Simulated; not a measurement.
# HgS (rocksalt): equation of state

One table from this session's results is given with a row withheld; the runs are named, their logs left out.

Program: an electronic-structure code. Level of theory: DFT PBE, scalar-relativistic, plane waves, PAW. These are calculated values, not measurements.

2 further runs of the same task are left out: 2 set aside as unsound or not needed. Runs told in other sessions of the task aren't counted.

## Starting point

It takes space group Fm-3m (No. 225, cubic). Conventional cell: a = 5.568 Å, b = 5.568 Å, c = 5.568 Å, α = 90.00°, β = 90.00°, γ = 90.00°. Hg (site symmetry m-3m) is surrounded by 6 S at 2.78 Å. S (site symmetry m-3m) has 6 Hg at 2.78 Å in its first shell of neighbours.

Coordinates:

```
CELL_PARAMETERS angstrom
0.00000 2.78420 2.78420
2.78420 0.00000 2.78420
2.78420 2.78420 0.00000
ATOMIC_POSITIONS crystal
Hg 0.50000 0.50000 0.50000
S 0.00000 0.00000 0.00000
```

This cell comes from an earlier session at PBE: 21.582 Å³/atom at 0.00 GPa, on a 10×10×10 mesh.

Volume factors to run: 0.980, 1.020, 0.960, 1.040, 1.070, 1.100, 0.945.

Set-up of the first run:

File input.yaml:

```yaml
crystal:
  lattice:
    - [0.0, 2.7655090554, 2.7655090554]
    - [2.7655090554, 0.0, 2.7655090554]
    - [2.7655090554, 2.7655090554, 0.0]
  atoms:
    - { symbol: Hg, position: [0.5, 0.5, 0.5] }
    - { symbol: S, position: [0.0, 0.0, 0.0] }
basis:
  ecutwfc: 420
  ecutrho_ratio: 4
kpoints:
  mp_grid: { grid: [10, 10, 10] }
hamiltonian:
  xc: pbe
scf:
  occupations: { method: gaussian, width: 0.05 }
output:
  forces: true
  stress: true
  eigenvalues: true
```

The run is started by

```sh
$ dft run input.yaml --threads 2 --pin off --max-ram 2662MiB --backend cpu --events-out ev --progress --plain --runs-dir out
```

Among the steps run: Scaling the volume by 0.980; Scaling the volume by 1.020; Volume × 0.960; Scaling the volume by 1.040; Volume × 1.070; Scaling the volume by 1.100; Volume × 0.945.

One table of the session follows, with a row left open; its other results are not shown here.

It belongs to the step «The fit». 

```
volume (Å³/atom)  energy (meV/atom)  pressure (GPa)
          20.395              15.22            4.37
          20.719               7.78            3.03
          21.151               1.85            1.42
          21.582               0.00            0.00
          22.014               1.75           -1.26
          22.446               6.70           -2.37
          23.093                  ?               ?
          23.741              37.14           -4.98
```

**Question.** Estimate the row for volume (Å³/atom) = 23.093.

Worked estimate for «energy (meV/atom)». A straight line through the neighbours (22.446, 6.70) and (23.741, 37.14) gives 6.70 + (37.14 − 6.70) × (23.093 − 22.446) / (23.741 − 22.446) = 21.91; a parabola fitted to 3 rows on both sides gives 18.98.

The run gave: energy (meV/atom): 19.29; pressure (GPa): -3.80. In «energy (meV/atom)» the line misses by +2.62 and the parabola by -0.31.

Timing: 8 of the runs behind this (PBE single point; inputs of 2 atoms) took 0.88 to 7.7 s of wall time each (median 0.94 s), on 2 threads of Arm Neoverse V2. The hosts were shared with other jobs. The program was a development build.
